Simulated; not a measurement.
**ZrGe: from a guess to a relaxed structure**

Aim: relax a trial structure of ZrGe and see where it ends.

Computed with an electronic-structure code (DFT PBE, scalar-relativistic, plane waves, PAW, unless a step's input says otherwise).

1 further run of the same task is left out (it didn't finish).

### Step 1. The starting structure

The structure is orthorhombic, space group Cmmm (No. 65). The conventional cell has a = 4.903 Å, b = 6.798 Å, c = 14.000 Å, α = 90.00°, β = 90.00°, γ = 90.00°. Zr (site symmetry mmm) has 2 Ge at 2.45 Å as nearest neighbours. Ge (site symmetry mmm) has 2 Zr at 2.45 Å as nearest neighbours.

Coordinates:

```
Zr Ge
1.0
     4.19083    0.00000    0.00000
    -1.32309    3.97649    0.00000
     0.00000    0.00000   14.00000
Zr Ge
1 1
Direct
  0.00000 0.00000 0.50000
  0.50000 0.50000 0.50000
```

A structure generator made this guess: random sheet by layer group and Wyckoff sites. Its size is a rough estimate.

Only a and b are periodic; c spans vacuum, so the box's volume, pressure and space group aren't properties of the sheet.

### Step 2. Probe: one point on a coarse mesh

input.yaml reads:

```yaml
crystal:
  lattice:
    - [4.190833, 0.0, 0.0]
    - [-1.32309, 3.976495, 0.0]
    - [0.0, 0.0, 14.0]
  atoms:
    - { symbol: Zr, position: [0.0, 0.0, 0.5] }
    - { symbol: Ge, position: [0.5, 0.5, 0.5] }
  periodic: [true, true, false]
basis:
  ecutwfc: 420
kpoints:
  mp_grid: { grid: [4, 4, 1] }
hamiltonian:
  xc: pbe
scf:
  occupations: { method: gaussian, width: 0.1 }
  lower_state_search: "off"
output:
  forces: true
  stress: true
  eigenvalues: true
```

The run is started by

```
> dft run input.yaml --threads 1 --pin off --max-ram 2048MiB --backend cpu --events-out ev --progress --plain --runs-dir out
```

The program printed (excerpt; [...] marks lines left out):

```text
Warning: crystal.periodic: the lattice vector that does not repeat stood 0.000° off the slab's normal, 14.000 Å along it as the deck builds it. The run solves the slab on a vector along the normal, 23.800 Å long, with every atom where it was (on the deck's vector they left 14.00 Å outside [...]
Warning: RAYON_NUM_THREADS=1 ignored (pool sized by the plan → 1); use --threads N
[...]
Pseudopotentials: kind: paw
Pseudopotential: Zr, paw, valence charge 12, recommended cutoff 420 eV (normal), Zr.paw
Pseudopotential: Ge, paw, valence charge 14, recommended cutoff 420 eV (normal), Ge.paw
Functional definition: PBE
[...]
Crystal: 2 atoms, lattice volume = 396.623 Å³
Basis set: ecut = 420 eV, 7677 PW (Γ), exchange–correlation on 60×60×320 points (8 copies of the dense FFT grid, shifted against one another)
Bands: 17, of which v1, the nominal top of the filled ones, is band 13 counted from 1 (12 counted from 0)
Symmetry: 8 space group operations
Space group: Cmmm (ITA 65), of the structure as read, at distance tolerance 7.3e-5 Å
k-points: 7 of 16
[...]
SCF iter   1: F=—  HF=-8476.151068 eV  |F-HF|=—  |Δ(HF+E_count)|=         —  Δρ=2.93e-3  dr2=3.49e-2  ethr=1.77e-3  ⟨swp⟩=9.0  Hψ=736  notcnv=0
[...]
SCF iter   7: F=-8476.147554 eV  HF=-8476.147554 eV  |F-HF|=2.33e-7  |Δ(HF+E_count)|=   5.41e-7  Δρ=3.71e-6  dr2=3.96e-8  ethr=3.85e-10  ⟨swp⟩=9.6  Hψ=689  notcnv=0
[...]
SCF converged after 7 iterations
Free energy (F): -8476.147554 eV
[...]
E sigma→0 (E₀):  -8476.142131 eV
Entropy (-TS):   -0.010846 eV (-5.423 meV/atom)
Fermi energy:    -3.656475 eV
[...]
--- Forces (eV/Å), atoms counted from 1 ---
  atom   1  Zr     0.00000000     0.00000000     0.00000000
  atom   2  Ge     0.00000000     0.00000000     0.00000000
[...]
--- 2D stress c σ (N/m, compression-positive) ---
       -2.728117       7.571993       0.000000
        7.571993       2.310706       0.000000
        0.000000       0.000000       0.000000
  P = ½ c Tr σ = -0.2087 N/m
--- Band table (eV; the first three rows and the last of 7) ---
  k-point 0: bands = ["-53.6552", "-32.0067", "-31.6405", "-31.4276", "-27.5530", "-27.5209", "-27.5178", "-27.5156", "-27.4978", "-12.3210", "-4.8352", "-4.1767", "-4.0239", "-3.5107", "-3.2091", "-2.6681", "-2.2237"]
[...]
```

It took 2.9 s on 1 thread of Arm Neoverse V2, shared host; peak memory 0.5 GiB.

From the probe: largest force 0.00 eV/Å, gap on this mesh none (metal). A cheap, loose relaxation comes first.

### Step 3. A loose first relaxation

Edit input.yaml of step 2 so:

```diff
@@ -22 +22,6 @@
   eigenvalues: true
+relax:
+  adjacent_minimum: "off"
+  f_tol: 0.04
+  max_steps: 70
+  cell: { stress_2d_tol: 0.16 }
```

The run is started by

```
> dft run input.yaml --threads 1 --pin off --max-ram 2048MiB --backend cpu --events-out ev --progress --plain --runs-dir out
```

The program printed:

```text
Warning: crystal.periodic: the lattice vector that does not repeat stood 0.000° off the slab's normal, 14.000 Å along it as the deck builds it. The run solves the slab on a vector along the normal, 23.800 Å long, with every atom where it was (on the deck's vector they left 14.00 Å outside them, and the widest stretch free of ions among them is 0.00 Å). A fractional position that the run reports is one of the run's cell, which starts as this one, and not of the deck's: it goes into a deck with that cell's vectors. The slab on that cell runs as it stands in a deck that lists each atom with its symbol and moment, types crystal.periodic and leaves out crystal.checkpoint, crystal.saddle_side, crystal.structure_sha256, crystal.space_group, crystal.setting, crystal.reduce_to_primitive, crystal.supercell, crystal.defects and each atom's wyckoff. Where those keys changed the vectors of the plane, lay the indices of each lattice_plane and lattice_line anew on these rows. Along the normal they count this vector already. An outside_sphere can name other atoms there (type this run's as sites). In the order of the run's atom list the slab is: crystal.lattice: [[4.190833, 0.0, 0.0], [-1.32309, 3.976495, 0.0], [0.0, -0.0, 23.8]]; position: [0.0, 0.0, 0.29411764705882354]; position: [0.5, 0.5000000000000001, 0.29411764705882354];
Warning: RAYON_NUM_THREADS=1 ignored (pool sized by the plan → 1); use --threads N
crystal.periodic: the lattice vector that does not repeat stood 0.000° off the slab's normal, 14.000 Å along it as the deck builds it. The run solves the slab on a vector along the normal, 23.800 Å long, with every atom where it was (on the deck's vector they left 14.00 Å outside them, and the widest stretch free of ions among them is 0.00 Å). A fractional position that the run reports is one of the run's cell, which starts as this one, and not of the deck's: it goes into a deck with that cell's vectors. The slab on that cell runs as it stands in a deck that lists each atom with its symbol and moment, types crystal.periodic and leaves out crystal.checkpoint, crystal.saddle_side, crystal.structure_sha256, crystal.space_group, crystal.setting, crystal.reduce_to_primitive, crystal.supercell, crystal.defects and each atom's wyckoff. Where those keys changed the vectors of the plane, lay the indices of each lattice_plane and lattice_line anew on these rows. Along the normal they count this vector already. An outside_sphere can name other atoms there (type this run's as sites). In the order of the run's atom list the slab is: crystal.lattice: [[4.190833, 0.0, 0.0], [-1.32309, 3.976495, 0.0], [0.0, -0.0, 23.8]]; position: [0.0, 0.0, 0.29411764705882354]; position: [0.5, 0.5000000000000001, 0.29411764705882354];
Engine: dft, aarch64-unknown-linux-gnu
[... 4 set-up lines as earlier in the session ...]
  parameter kappa = 0.804
  parameter beta = 0.06672455060314922
  exchange = pbe_x(kappa = kappa, mu = beta*pi^2/3)
  correlation = pbe_c(beta = beta)
Crystal: 2 atoms, lattice volume = 396.623 Å³
Basis set: ecut = 420 eV, 7677 PW (Γ), exchange–correlation on 60×60×320 points (8 copies of the dense FFT grid, shifted against one another)
Bands: 17, of which v1, the nominal top of the filled ones, is band 13 counted from 1 (12 counted from 0)
[... 2 set-up lines as earlier in the session ...]
k-points: 7 of 16
Non-local potential: Zr, projectors of the file, l = 0: 3, l = 1: 2, l = 2: 2, l = 3: 2
Non-local potential: Ge, projectors of the file, l = 0: 2, l = 1: 2, l = 2: 3, l = 3: 1
PAW form: soft (Blöchl's): semilocal exchange-correlation on the pseudo side does not see the compensation charge
PAW one-centre angular grid: Zr, 590 points (default); XC on 64 Gauss nodes
PAW one-centre angular grid: Ge, 590 points (default); XC on 64 Gauss nodes
Initial density: superposition of atomic densities (neutral atoms: chi_scale 0, normalization atom), corrected by the library's trained network
Initial wavefunctions: pseudopotential atomic-orbital guess
Functional: x = pbe(κ = 0.804, μ = 0.2195149727645171), c = pbe(β = 0.06672455060314922)
SCF iter   1: F=—  HF=-8476.151067 eV  |F-HF|=—  |Δ(HF+E_count)|=         —  Δρ=2.93e-3  dr2=3.49e-2  ethr=1.77e-3  ⟨swp⟩=9.0  Hψ=736  notcnv=0
preconditioner: auto → LDOS  [insulator: Δε(μ)=0.179 eV  Ē_g=4.217 eV  σ=0.100 eV  W_gap=0.54  n_scr=32 (ndim 8)  ℏωp=5.3 eV  f_vac=0.780  D(μ)=1.87/eV (n_scr^D=6)  ε∞_Penn≈2.6  β→1.0]
SCF iter   2: F=—  HF=-8476.149522 eV  |F-HF|=—  |Δ(HF+E_count)|=   1.55e-3  Δρ=1.55e-3  dr2=1.57e-2  ethr=1.34e-4  ⟨swp⟩=2.7  Hψ=305  notcnv=0
SCF iter   3: F=—  HF=-8476.147120 eV  |F-HF|=—  |Δ(HF+E_count)|=   2.40e-3  Δρ=3.88e-4  dr2=7.66e-4  ethr=6.03e-5  ⟨swp⟩=3.1  Hψ=205  notcnv=0
SCF iter   4: F=—  HF=-8476.147481 eV  |F-HF|=—  |Δ(HF+E_count)|=   3.61e-4  Δρ=1.39e-4  dr2=1.51e-4  ethr=2.95e-6  ⟨swp⟩=3.4  Hψ=242  notcnv=0
SCF iter   5: F=—  HF=-8476.147490 eV  |F-HF|=—  |Δ(HF+E_count)|=   8.86e-6  Δρ=5.49e-5  dr2=9.68e-6  ethr=5.81e-7  ⟨swp⟩=2.6  Hψ=208  notcnv=0
SCF iter   6: F=—  HF=-8476.147553 eV  |F-HF|=—  |Δ(HF+E_count)|=   6.36e-5  Δρ=1.29e-5  dr2=5.77e-7  ethr=3.72e-8  ⟨swp⟩=3.1  Hψ=264  notcnv=0
SCF iter   7: F=-8476.147554 eV  HF=-8476.147554 eV  |F-HF|=2.33e-7  |Δ(HF+E_count)|=   5.41e-7  Δρ=3.71e-6  dr2=3.96e-8  ethr=3.85e-10  ⟨swp⟩=9.6  Hψ=689  notcnv=0
SCF 1 converged in 7 iterations: F = -8476.147554 eV  dr2 = 3.96e-8
relax step   1: F+E_penalty+E_count = -8476.14755419 eV  Δ(F+E_penalty+E_count) = +0.000e0 eV  max|allowed force component| = 6.808e-25 eV/Å  Δτ_max = 0.0000 Å  P = -0.209 N/m  Ω = 396.623 Å³  fix = [c, alpha, beta]  reactions: c -0.000 N/m  (7 SCF iters, dr2 threshold 1.00e-7 eV, accepted)
Crystal: 2 atoms, lattice volume = 388.898 Å³
Basis set: ecut = 420 eV, 7573 PW (Γ), exchange–correlation on 60×60×320 points (8 copies of the dense FFT grid, shifted against one another)
Initial density: handed on by an earlier stage of this run
Initial wavefunctions: those handed on with the density
iter 1 solved again at ethr=1.42e-4 eV; its pass at ethr=3.10e-3 eV (dr2=3.69e-2 eV) is discarded
SCF iter   1: F=—  HF=-8476.791309 eV  |F-HF|=—  |Δ(HF+E_count)|=         —  Δρ=2.64e-3  dr2=3.81e-2  ethr=1.42e-4  ⟨swp⟩=2.0  Hψ=943  notcnv=0
preconditioner: auto → LDOS  [insulator: Δε(μ)=0.206 eV  Ē_g=4.219 eV  σ=0.100 eV  W_gap=0.86  n_scr=32 (ndim 8)  ℏωp=5.3 eV  f_vac=0.779  D(μ)=0.53/eV (n_scr^D=2)  ε∞_Penn≈2.6  β→1.0]
SCF iter   2: F=—  HF=-8476.780336 eV  |F-HF|=—  |Δ(HF+E_count)|=   1.10e-2  Δρ=1.42e-3  dr2=7.20e-3  ethr=1.42e-4  ⟨swp⟩=2.6  Hψ=237  notcnv=0
SCF iter   3: F=—  HF=-8476.778649 eV  |F-HF|=—  |Δ(HF+E_count)|=   1.69e-3  Δρ=2.69e-4  dr2=5.90e-4  ethr=2.77e-5  ⟨swp⟩=3.0  Hψ=237  notcnv=0
SCF iter   4: F=—  HF=-8476.778557 eV  |F-HF|=—  |Δ(HF+E_count)|=   9.21e-5  Δρ=8.47e-5  dr2=3.95e-5  ethr=2.27e-6  ⟨swp⟩=2.6  Hψ=201  notcnv=0
SCF iter   5: F=—  HF=-8476.778639 eV  |F-HF|=—  |Δ(HF+E_count)|=   8.21e-5  Δρ=3.09e-5  dr2=5.96e-6  ethr=1.52e-7  ⟨swp⟩=3.0  Hψ=228  notcnv=0
SCF iter   6: F=—  HF=-8476.778640 eV  |F-HF|=—  |Δ(HF+E_count)|=   6.70e-7  Δρ=1.16e-5  dr2=5.37e-7  ethr=2.29e-8  ⟨swp⟩=2.7  Hψ=212  notcnv=0
SCF iter   7: F=-8476.778640 eV  HF=-8476.778640 eV  |F-HF|=1.78e-7  |Δ(HF+E_count)|=   1.64e-7  Δρ=2.99e-6  dr2=5.04e-8  ethr=7.69e-10  ⟨swp⟩=9.1  Hψ=659  notcnv=0
the search or the solves at the SCF's close seem to have found levels that the self-consistency loop had missed (the run counts 1). By its estimate they hold under 1e-12 electrons; where the run keeps them, the occupations were computed again with them
SCF 2 converged in 7 iterations: F = -8476.778640 eV  dr2 = 5.04e-8
relax step   2: F+E_penalty+E_count = -8476.77864032 eV  Δ(F+E_penalty+E_count) = -6.311e-1 eV  max|allowed force component| = 1.262e-29 eV/Å  Δτ_max = 0.0000 Å  P = -2.167 N/m  Ω = 388.898 Å³  energy of the carried Pulay correction = +1.357e-4 eV  fix = [c, alpha, beta]  reactions: c -0.000 N/m  (7 SCF iters, dr2 threshold 2.00e-7 eV, accepted)
Crystal: 2 atoms, lattice volume = 374.065 Å³
Basis set: ecut = 420 eV, 7325 PW (Γ), exchange–correlation on 60×60×320 points (8 copies of the dense FFT grid, shifted against one another)
iter 1 solved again at ethr=1.09e-4 eV; its pass at ethr=3.10e-3 eV (dr2=2.82e-2 eV) is discarded
SCF iter   1: F=—  HF=-8477.297435 eV  |F-HF|=—  |Δ(HF+E_count)|=         —  Δρ=2.34e-3  dr2=3.03e-2  ethr=1.09e-4  ⟨swp⟩=2.6  Hψ=974  notcnv=0
preconditioner: auto → LDOS  [metal: Δε(μ)=0.089 eV  Ē_g=4.382 eV  σ=0.100 eV  W_gap=0.47  n_scr=32 (ndim 8)  ℏωp=5.4 eV  f_vac=0.779  D(μ)=1.18/eV (n_scr^D=4)  β→1.0]
SCF iter   2: F=—  HF=-8477.287738 eV  |F-HF|=—  |Δ(HF+E_count)|=   9.70e-3  Δρ=1.28e-3  dr2=5.63e-3  ethr=1.09e-4  ⟨swp⟩=2.1  Hψ=231  notcnv=0
SCF iter   3: F=—  HF=-8477.286046 eV  |F-HF|=—  |Δ(HF+E_count)|=   1.69e-3  Δρ=1.63e-4  dr2=1.62e-4  ethr=2.17e-5  ⟨swp⟩=2.9  Hψ=230  notcnv=0
SCF iter   4: F=—  HF=-8477.286122 eV  |F-HF|=—  |Δ(HF+E_count)|=   7.60e-5  Δρ=8.31e-5  dr2=4.23e-5  ethr=6.25e-7  ⟨swp⟩=3.0  Hψ=228  notcnv=0
SCF iter   5: F=—  HF=-8477.286110 eV  |F-HF|=—  |Δ(HF+E_count)|=   1.21e-5  Δρ=2.41e-5  dr2=4.28e-6  ethr=1.63e-7  ⟨swp⟩=2.9  Hψ=208  notcnv=0
SCF iter   6: F=—  HF=-8477.286113 eV  |F-HF|=—  |Δ(HF+E_count)|=   2.49e-6  Δρ=6.01e-6  dr2=3.40e-7  ethr=1.65e-8  ⟨swp⟩=2.9  Hψ=198  notcnv=0
SCF iter   7: F=-8477.286113 eV  HF=-8477.286113 eV  |F-HF|=4.01e-9  |Δ(HF+E_count)|=   3.12e-7  Δρ=2.43e-6  dr2=1.41e-8  ethr=7.69e-10  ⟨swp⟩=9.0  Hψ=669  notcnv=0
SCF 3 converged in 7 iterations: F = -8477.286113 eV  dr2 = 1.41e-8
relax step   3: F+E_penalty+E_count = -8477.28611296 eV  Δ(F+E_penalty+E_count) = -5.075e-1 eV  max|allowed force component| = 3.155e-29 eV/Å  Δτ_max = 0.0000 Å  P = -2.752 N/m  Ω = 374.065 Å³  energy of the carried Pulay correction = +3.908e-4 eV  fix = [c, alpha, beta]  reactions: c -0.000 N/m  (7 SCF iters, dr2 threshold 2.00e-7 eV, accepted)
[... 12 lines left out ...]
relax step   4: F+E_penalty+E_count = -8477.72352806 eV  Δ(F+E_penalty+E_count) = -4.374e-1 eV  max|allowed force component| = 3.155e-30 eV/Å  Δτ_max = 0.0000 Å  P = -2.341 N/m  Ω = 357.045 Å³  energy of the carried Pulay correction = +6.931e-4 eV  fix = [c, alpha, beta]  reactions: c -0.000 N/m  (7 SCF iters, dr2 threshold 2.00e-7 eV, accepted)
[... 14 lines left out ...]
relax step   5: F+E_penalty+E_count = -8478.02997743 eV  Δ(F+E_penalty+E_count) = -3.064e-1 eV  max|allowed force component| = 3.787e-29 eV/Å  Δτ_max = 0.0000 Å  P = -0.947 N/m  Ω = 340.343 Å³  energy of the carried Pulay correction = +1.004e-3 eV  fix = [c, alpha, beta]  reactions: c -0.000 N/m  (8 SCF iters, dr2 threshold 2.00e-7 eV, accepted)
[... 11 lines left out ...]
relax step   6: F+E_penalty+E_count = -8478.07885150 eV  Δ(F+E_penalty+E_count) = -4.887e-2 eV  max|allowed force component| = 0.000e0 eV/Å  Δτ_max = 0.0000 Å  P = -0.073 N/m  Ω = 334.413 Å³  energy of the carried Pulay correction = +1.119e-3 eV  fix = [c, alpha, beta]  reactions: c -0.000 N/m  (6 SCF iters, dr2 threshold 2.00e-7 eV, accepted)
[... 9 lines left out ...]
relax step   7: F+E_penalty+E_count = -8478.07925109 eV  Δ(F+E_penalty+E_count) = -3.996e-4 eV  max|allowed force component| = 1.893e-29 eV/Å  Δτ_max = 0.0000 Å  P = +0.005 N/m  Ω = 333.989 Å³  energy of the carried Pulay correction = +1.127e-3 eV  fix = [c, alpha, beta]  reactions: c +0.000 N/m  (4 SCF iters, dr2 threshold 1.99e-7 eV, accepted)
Basis set: ecut = 420 eV, 6511 PW (Γ), exchange–correlation on 54×54×320 points (8 copies of the dense FFT grid, shifted against one another)
Initial wavefunctions: pseudopotential atomic-orbital guess (no wavefunctions were taken with the density)
iter 1 solved again at ethr=3.34e-7 eV; its pass at ethr=3.10e-3 eV (dr2=8.68e-5 eV) is discarded
SCF iter   1: F=—  HF=-8478.065722 eV  |F-HF|=—  |Δ(HF+E_count)|=         —  Δρ=4.27e-4  dr2=8.39e-5  ethr=3.34e-7  ⟨swp⟩=5.4  Hψ=1212  notcnv=0
preconditioner: auto → LDOS  [insulator: Δε(μ)=0.330 eV  Ē_g=4.895 eV  σ=0.100 eV  W_gap=0.53  n_scr=32 (ndim 8)  ℏωp=5.7 eV  f_vac=0.785  D(μ)=1.86/eV (n_scr^D=6)  ε∞_Penn≈2.4  β→1.0]
SCF iter   2: F=—  HF=-8478.079343 eV  |F-HF|=—  |Δ(HF+E_count)|=   1.36e-2  Δρ=9.02e-5  dr2=4.18e-5  ethr=3.23e-7  ⟨swp⟩=3.7  Hψ=249  notcnv=0
SCF iter   3: F=—  HF=-8478.079136 eV  |F-HF|=—  |Δ(HF+E_count)|=   2.07e-4  Δρ=4.74e-5  dr2=1.05e-5  ethr=1.61e-7  ⟨swp⟩=3.3  Hψ=211  notcnv=0
SCF iter   4: F=—  HF=-8478.079310 eV  |F-HF|=—  |Δ(HF+E_count)|=   1.74e-4  Δρ=2.48e-5  dr2=3.86e-6  ethr=4.04e-8  ⟨swp⟩=2.3  Hψ=197  notcnv=0
SCF iter   5: F=—  HF=-8478.079319 eV  |F-HF|=—  |Δ(HF+E_count)|=   9.36e-6  Δρ=8.76e-6  dr2=5.45e-7  ethr=1.48e-8  ⟨swp⟩=3.6  Hψ=237  notcnv=0
SCF iter   6: F=—  HF=-8478.079227 eV  |F-HF|=—  |Δ(HF+E_count)|=   9.21e-5  Δρ=2.23e-6  dr2=5.14e-8  ethr=2.09e-9  ⟨swp⟩=3.3  Hψ=222  notcnv=0
SCF iter   7: F=—  HF=-8478.079229 eV  |F-HF|=—  |Δ(HF+E_count)|=   1.56e-6  Δρ=5.16e-7  dr2=1.61e-9  ethr=1.98e-10  ⟨swp⟩=2.7  Hψ=166  notcnv=0
SCF iter   8: F=-8478.079229 eV  HF=-8478.079229 eV  |F-HF|=1.08e-9  |Δ(HF+E_count)|=   2.15e-8  Δρ=1.87e-7  dr2=2.00e-10  ethr=1.00e-12  ⟨swp⟩=7.7  Hψ=785  notcnv=0
SCF 8 converged in 8 iterations: F = -8478.079229 eV  dr2 = 2.00e-10
relax step   8: F+E_penalty+E_count = -8478.07922867 eV  Δ(F+E_penalty+E_count) = +2.242e-5 eV  max|allowed force component| = 2.524e-29 eV/Å  Δτ_max = 0.0000 Å  P = +0.012 N/m  Ω = 333.989 Å³  fix = [c, alpha, beta]  reactions: c +0.000 N/m  stress off target by 3.14e-2 N/m on what of the cell is left free  SCF on the basis re-selected at this cell (its energy is not comparable with the rows above)  (8 SCF iters)
basis re-selected at this cell: Δ(F+E_penalty+E_count) = +2.242e-5 eV, ΔP = +0.007 N/m vs the last step (what re-selecting the basis moved, of the pressure what is left beyond the Pulay correction that the steps carried, after the strain that the cell walked since its last selection, with what the two solves' SCF thresholds leave and, on support functions, any second-order correction that the steps lacked; it is no measure of the basis error at this ecutwfc). The dense FFT grid was sized anew with the basis: this SCF ran on 27×27×160 points, the steps before it on 30×30×160, so part of this shift can come from that change (see relax.cell in the input reference). This SCF's stress stands 3.14e-2 N/m from its target on what of the cell is left free (relax.cell.stress_2d_tol is 1.60e-1 N/m) and its largest allowed force component is 2.52e-29 eV/Å (relax.f_tol is 4.00e-2 eV/Å): within both
SCF converged after 8 iterations
Free energy (F): -8478.079229 eV
Harris-Foulkes:  -8478.079229 eV  (|F-HF|=1.08e-9)
Internal energy: -8478.070210 eV  (E = F + TS)
E sigma→0 (E₀):  -8478.074719 eV
Entropy (-TS):   -0.009018 eV (-4.509 meV/atom)
Fermi energy:    -3.737109 eV
--- Per-component energies (eV) ---
  E_band       = -622.180765
  E_kinetic    = 442.912082
  E_local      = -26250.548102  (includes V_loc(G=0)·N_el)
  E_nonlocal   = 497.944103
  E_hartree    = 12666.566759
  E_xc         = -236.149735
  E_vxc        = -253.957915  (∫ρ·V_xc dr)
  E_paw        = -4972.953581  (= ΣΔE_a)
  E_vpaw       = -391.663737  (= ΣTr[D̂ρ^β])
  E_aug_tail   = 0.000343  (compensation charges beyond the density's cutoff)
  E_ewald      = 9374.157922
  E_smearing   = -0.009018  (= −TS)
  E_closure    = -0.000000  (closes the sum)
  Σ components = -8478.079229   (vs F -8478.079229, Δ=0.00e0)
--- Forces (eV/Å), atoms counted from 1 ---
  atom   1  Zr    -0.00000000     0.00000000     0.00000000
  atom   2  Ge    -0.00000000    -0.00000000     0.00000000
  max |Σ_I F_I| component: 5.05e-29 eV/Å
--- 2D stress c σ (N/m, compression-positive) ---
        0.005574       0.018594      -0.000000
        0.018594       0.017948      -0.000000
       -0.000000      -0.000000       0.000000
  P = ½ c Tr σ = 0.0118 N/m
--- Band table (eV; the first three rows and the last of 7) ---
  k-point 0: bands = ["-53.2115", "-31.6147", "-31.0201", "-31.0201", "-27.3044", "-27.2688", "-27.2688", "-27.2664", "-27.2212", "-12.6720", "-5.1523", "-4.6576", "-3.7336", "-2.3468", "-2.3457", "-2.2275", "-1.7503"]
  k-point 1: bands = ["-53.2078", "-31.6105", "-31.1002", "-31.0333", "-27.2917", "-27.2685", "-27.2684", "-27.2309", "-27.2122", "-11.9746", "-5.7953", "-5.3889", "-4.5810", "-3.4067", "-2.2314", "-2.1411", "-1.9412"]
  k-point 2: bands = ["-53.2042", "-31.6063", "-31.1785", "-31.0463", "-27.2798", "-27.2681", "-27.2680", "-27.2032", "-27.1953", "-10.8921", "-7.6065", "-5.6297", "-5.4926", "-3.0036", "-2.1091", "-0.8782", "-0.8517"]
  k-point 6: bands = ["-53.1981", "-31.5942", "-31.1324", "-31.1324", "-27.3006", "-27.2725", "-27.2725", "-27.2597", "-27.1975", "-11.4987", "-4.8463", "-4.8430", "-3.7873", "-3.7868", "-2.6562", "-2.5321", "-0.5302"]
--- Relaxed structure (7 steps of the walk, 7 accepted, 1 SCFs on fresh bases) ---
  F+E_penalty+E_count = -8478.07922867 eV   max|allowed force component| = 2.524e-29 eV/Å   (the final SCF, on the basis selected at the relaxed cell)
  cell:  # Å, volume = 333.9887 Å³
    - [3.6979833071307193, 0.5983816284775242, -5.119612858880822e-97]
    - [-0.5997144385513893, 3.6977673947004637, 1.6671827462614196e-96]
    - [-2.907459828504536e-96, 9.010980129402533e-96, 23.8]
  atoms:
    - { symbol: Zr, position: [8.160269224906867e-35, -3.874628067992341e-34, 0.2941176470588235] }
    - { symbol: Ge, position: [0.5, 0.5000000000000002, 0.2941176470588235] }
```

It took 27 s on 1 thread of Arm Neoverse V2, shared host; peak memory 0.52 GiB.

Step by step:

```tsv
step	energy from step 1 (eV/cell)	largest force component (eV/Å)	area (Å²)
1	0.0000	0.0000	16.665
2	-0.6311	0.0000	16.340
3	-1.1386	0.0000	15.717
4	-1.5760	0.0000	15.002
5	-1.8824	0.0000	14.300
6	-1.9313	0.0000	14.051
7	-1.9317	0.0000	14.033
8	-1.9317	0.0000	14.033
```

Step 1 is the start. The plane-wave basis is chosen anew at step 8, where the geometry repeats and the energy can jump. The program itself set the box along c to 23.8 Å, to cut off the images.

```tsv
	before	after
a (Å)	4.191	3.746
b (Å)	4.191	3.746
γ (°)	108.4	90.0
area (Å²/atom)	8.33	7.02
thickness between outermost nuclei (Å)	0.00	0.00
shortest distance (Å)	2.451	2.648
layer group	cmmm (No. 47)	p4/mmm (No. 61)
```

(Part 1 of 2 ends here.)
